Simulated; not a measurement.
Computed with DFT PBE, scalar-relativistic, plane waves, PAW. All cells share a 420 eV cutoff and Γ-centred k meshes spaced about 0.3 Å⁻¹ or finer (0.25 for metals, 2π included). No spin polarisation.

This relaxed CaAlBrCl3 cell comes from a structure search over trial cells.

```yaml
crystal:
  lattice:
    - [6.22280, -2.31122, 0.00005]
    - [6.22280, 2.31122, 0.00005]
    - [-1.30027, 0.00000, 6.31262]
  atoms:
    - { symbol: Ca, position: [0.03477, 0.03477, 0.88058] }
    - { symbol: Al, position: [0.35689, 0.35689, 0.35679] }
    - { symbol: Br, position: [0.63505, 0.63505, 0.74994] }
    - { symbol: Cl, position: [0.40966, 0.40966, 0.03014] }
    - { symbol: Cl, position: [0.17179, 0.17179, 0.26833] }
    - { symbol: Cl, position: [0.89185, 0.89185, 0.46422] }
```

Wave vectors count in units of this cell's reciprocal vectors.

Question: Does it survive phonon and random-displacement tests?

Answer: No. The phonons on a 2×2×1 q mesh of the computed 6-atom cell go imaginary, to 203i cm⁻¹ at q = (0.00, -0.50, 0.00). (Phonon run: 8×8×6 k mesh, Gaussian smearing of 0.10 eV.) With atoms moved at random and symmetry off, it falls by 80 meV/atom into P1 (No. 1). Conventional cell: a = 6.500 Å, b = 7.060 Å, c = 8.996 Å, α = 73.6°, β = 71.4°, γ = 85.2°. Ca on its first site is surrounded by 2 Cl at 2.81–2.87 Å, 2 Br at 2.82–2.83 Å and 1 Al at 3.30 Å; Al on its first site is surrounded by 4 Cl at 2.14–2.17 Å; Br on its first site is surrounded by 2 Ca at 2.82 Å; Cl on its first site is surrounded by 1 Al at 2.17 Å and 1 Ca at 2.91 Å; 8 more sites not described.

```cif
data_structure
_symmetry_space_group_name_H-M 'P1'
_symmetry_Int_Tables_number 1
_cell_length_a 6.5005
_cell_length_b 7.0596
_cell_length_c 8.9961
_cell_angle_alpha 73.594
_cell_angle_beta 71.436
_cell_angle_gamma 85.179
_cell_volume 375.41
loop_
_atom_site_label
_atom_site_type_symbol
_atom_site_symmetry_multiplicity
_atom_site_Wyckoff_symbol
_atom_site_fract_x
_atom_site_fract_y
_atom_site_fract_z
_atom_site_occupancy
Ca1 Ca 1 a 0.13995 0.16072 0.93694 1
Ca2 Ca 1 a 0.61891 0.08442 0.50005 1
Al1 Al 1 a 0.42561 0.69968 0.20462 1
Al2 Al 1 a 0.03249 0.61273 0.74681 1
Br1 Br 1 a 0.98305 0.25742 0.23722 1
Br2 Br 1 a 0.59331 0.19994 0.78556 1
Cl1 Cl 1 a 0.53985 0.95891 0.24077 1
Cl2 Cl 1 a 0.18573 0.94454 0.70129 1
Cl3 Cl 1 a 0.12817 0.77535 0.14165 1
Cl4 Cl 1 a 0.82896 0.73575 0.57354 1
Cl5 Cl 1 a 0.37113 0.46003 0.42640 1
Cl6 Cl 1 a 0.65285 0.61050 0.00516 1
```

An odd number of electrons in the primitive cell allows no gap without spin; a larger cell or a magnetic state could open one. Phonons of metals hang on the k mesh and the smearing.

Wall time of the runs, where recorded: PBE cell relaxation (2 runs, 6 to 12 atoms), 5.2 to 5.6 min each on 1 to 4 threads; PBE phonon run, 26 min on 3 threads. They ran on Arm Neoverse V1. Launch command of the longest: `dft run input.yaml --threads 3 --pin off --max-ram 7680MiB --backend cpu --events-out ev --progress --plain --runs-dir out`. This isn't a like-for-like benchmark. The hosts were shared, and the program was a development build.
